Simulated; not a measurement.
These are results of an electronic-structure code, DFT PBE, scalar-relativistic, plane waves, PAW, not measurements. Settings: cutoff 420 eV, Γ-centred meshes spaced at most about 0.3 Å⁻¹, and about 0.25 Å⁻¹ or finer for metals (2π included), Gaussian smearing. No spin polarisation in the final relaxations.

All energies are static (0 K, no zero-point motion). All come from trial cells, and lower structures may exist.

Problem. Order these relaxed structures of Cd₂SO by energy, lowest first, with the energy over the lowest of them.
A.

```xyz
4
Lattice="3.7751 0.0000 0.0000 -1.8875 3.2693 0.0000 0.0000 0.0000 6.2761" Properties=species:S:1:pos:R:3 pbc="T T T"
Cd    0.0000    2.1795    0.1435
Cd    1.8875    1.0898    3.8984
S     1.8875    1.0898    1.3900
O     0.0000    0.0000    4.7303
```

B.

```xyz
4
Lattice="3.1618 0.0000 0.0000 0.0000 3.1618 0.0000 0.0000 0.0000 6.4686" Properties=species:S:1:pos:R:3 pbc="T T T"
Cd    0.0000    0.0000    5.0450
Cd    0.0000    0.0000    1.4236
S     1.5809    1.5809    3.2343
O     1.5809    1.5809    0.0000
```

C.

```xyz
4
Lattice="3.5413 0.0000 0.0000 -1.7706 3.0668 0.0000 0.0000 0.0000 6.3050" Properties=species:S:1:pos:R:3 pbc="T T T"
Cd    0.0000    2.0446    1.3799
Cd    1.7706    1.0223    4.9251
S     0.0000    0.0000    3.1525
O     0.0000    0.0000    0.0000
```

D.

```xyz
4
Lattice="-3.5365 3.5365 4.2169 3.5365 -3.5365 4.2169 3.5365 3.5365 -4.2169" Properties=species:S:1:pos:R:3 pbc="T T T"
Cd    0.0000    0.0000    6.4972
Cd    0.0000    0.0000    1.9367
S     0.0000    0.0000    4.2169
O     0.0000    0.0000    0.0000
```

Solution. A (0 meV/atom), C (50 meV/atom), B (408 meV/atom), D (567 meV/atom). Forms: A P3m1; C P-3m1; B S and O ordered on caesium chloride sites, P4/mmm; D I4/mmm. Counting O or S atoms around Cd (for each partner element, those within 1.25 times its shortest distance or 1.15 times the sum of covalent radii, where it is the nearest in units of that sum or under 1.3; a slash parts the counts of unlike sites): A has Cd 3/4; C has Cd 6; B has Cd 8; D has Cd 2.

No dispersion correction is applied, so the spacing and binding between layers, chains or molecules are poorly described (I4/mmm), and this can change margins and order among such cells. Cells relaxed within their symmetry can be saddle points. Some types were kept out of the candidates beforehand, so the set may lack a known form.

Run times: 4 of the runs behind this (PBE cell relaxation; inputs of 4 atoms) took 12 to 61 s of wall time each, on one thread of Intel Xeon Gold 6455B (Sapphire Rapids). Launch command: `dft run input.yaml --threads 1 --pin off --max-ram 2560MiB --backend cpu --events-out ev --progress --plain --runs-dir out`. The hosts were shared with other jobs. The program was a development build.
